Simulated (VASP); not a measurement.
The system is Al3InN4.

```
Al In N
1.0
    -2.45984    2.45984    4.84603
     2.45984   -2.45984    4.84603
     2.45984    2.45984   -4.84603
Al In N
3 1 4
Cartesian
  2.4598 0.0000 2.4230
  0.0000 2.4598 2.4230
  0.0000 0.0000 0.0000
  0.0000 0.0000 4.8460
  0.0000 2.4598 0.0000
  2.4598 0.0000 0.0000
  0.0000 0.0000 7.2466
  0.0000 0.0000 2.4455
```

The cell was built by a generator and needn't be a form met in nature.

```yaml
Program: VASP 6.6.1
Task: relaxation of cell and atoms
Functional: PBE
Potentials_or_basis: VASP PAW PBE potentials, release 64 (Al, In_d, N)
Cutoff: 520 eV
k_mesh: 4 × 4 × 4
Occupations: gaussian, width 0.15 eV
Spin: no spin polarisation
```

At the start: pressure -35.6 GPa; volume 14.66 Å³/atom.

Problem. Where does the relaxation end?

Solution. Over 9 steps the energy falls by 846.8 meV/atom and the volume is 9.74 Å³/atom (-33.5 %); space group I4/mmm (No. 139, to 0.05 Å).

The path:
| step | energy change (eV) | largest force (eV/Å) | pressure (GPa) | volume (Å³) |
| --- | --- | --- | --- | --- |
| 1 | 0.0000 | 1.0306 | -35.57 | 117.29 |
| 2 | -5.7482 | 3.2509 | 31.12 | 70.26 |
| 3 | -6.4045 | 2.6487 | 1.80 | 78.26 |
| 4 | -6.3988 | 2.6170 | -1.22 | 78.94 |
| 5 | -6.7636 | 0.3433 | 0.37 | 77.74 |
| 6 | -6.7684 | 0.0602 | 0.99 | 77.59 |
| 7 | -6.7731 | 0.0269 | -0.77 | 78.23 |
| 8 | -6.7731 | 0.0197 | -0.72 | 78.20 |
| 9 | -6.7745 | 0.0400 | 0.11 | 77.95 |

Final structure:
```yaml
crystal:
  lattice:
    - [-2.15070, 2.15070, 4.21305]
    - [2.15070, -2.15070, 4.21305]
    - [2.15070, 2.15070, -4.21305]
  atoms:
    - { symbol: Al, position: [0.25000, 0.75000, 0.50000] }
    - { symbol: Al, position: [0.75000, 0.25000, 0.50000] }
    - { symbol: Al, position: [0.00000, 0.00000, 0.00000] }
    - { symbol: In, position: [0.50000, 0.50000, 0.00000] }
    - { symbol: N, position: [0.50000, 0.00000, 0.50000] }
    - { symbol: N, position: [0.00000, 0.50000, 0.50000] }
    - { symbol: N, position: [0.76819, 0.76819, 0.00000] }
    - { symbol: N, position: [0.23181, 0.23181, 0.00000] }
```

Caveat: the k mesh is coarse (spacing up to 0.45 Å⁻¹), so the values aren't converged; the volume moved by over 15 % at a fixed basis, so the end points are rough.

Timing: the PBE cell relaxation behind this (8 atoms in its input) took 3.1 min of wall time on one MPI rank of Intel Xeon Platinum 8259CL (Skylake/Cascade Lake). Command: `mpirun -np 1 vasp_std > vasp.out`. The host was shared with other jobs.
